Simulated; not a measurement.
TiS: single point with PBE+U

The system is TiS.

```xyz
2
Lattice="0.0000 2.9610 2.9610 2.9610 0.0000 2.9610 2.9610 2.9610 0.0000" Properties=species:S:1:pos:R:3 pbc="T T T"
Ti    0.0000    0.0000    0.0000
S     1.4805    1.4805    1.4805
```

The cell comes from a database or a generator and needn't be the stable form of this composition.

```json
{
  "Program": "unnamed code",
  "Task": "single point",
  "Functional": "PBE",
  "Potentials or basis": "all-electron LAPW, relativistic spinors",
  "Cutoff": "225 eV (chosen from the basis error)",
  "Basis error allowed": "0.001 eV/atom",
  "k mesh": "6 × 6 × 6",
  "Occupations": "gaussian, width 0.05 eV",
  "Spin": "non-collinear spin, random start, spin-orbit coupling",
  "Starting moments": "[[0.653, -0.0, 0.885], [-0.0, 0.0, -0.0]] μB",
  "Hubbard terms": "Ti d U = 2 eV"
}
```

* Pressure: -2.6 GPa
* Band gap on the k mesh: 0.59 eV, indirect (least direct gap 0.70 eV)
* Net moment: 2.00 μB per cell
* Absolute moment: 2.11 μB per cell

Levels at points of the mesh, in eV from the valence-band top:
| k point | band 24 | band 25 | band 26 | band 27 | band 28 | band 29 |
| --- | --- | --- | --- | --- | --- | --- |
| (0.00, 0.00, 0.00) | -2.74 | -0.62 | -0.62 | 1.13 | 1.62 | 3.38 |
| (0.00, 0.00, -0.50) | -2.69 | -0.23 | -0.23 | 1.77 | 2.60 | 2.86 |
| (0.00, -0.50, 0.00) | -2.67 | -0.24 | -0.22 | 1.77 | 2.60 | 2.85 |
| (0.00, -0.50, -0.50) | -2.79 | -0.21 | -0.18 | 0.59 | 1.23 | 2.35 |
| (-0.50, 0.00, -0.50) | -2.80 | -0.21 | -0.18 | 0.59 | 1.23 | 2.35 |
| (-0.50, -0.50, 0.00) | -2.79 | -0.21 | -0.18 | 0.59 | 1.23 | 2.34 |

Moments on the atoms (μB; x, y, z):
```
Ti  0.89 0.00 1.20
S   0.01 0.00 0.02
```

Run time: 6.7 min on 1 thread of Arm Neoverse V2 (shared host), peak memory 0.77 GiB.

Caveat: U is the effective U less J, on atomic orbitals that reach past the spheres. The state reached can hang on the start; a lower one may exist.
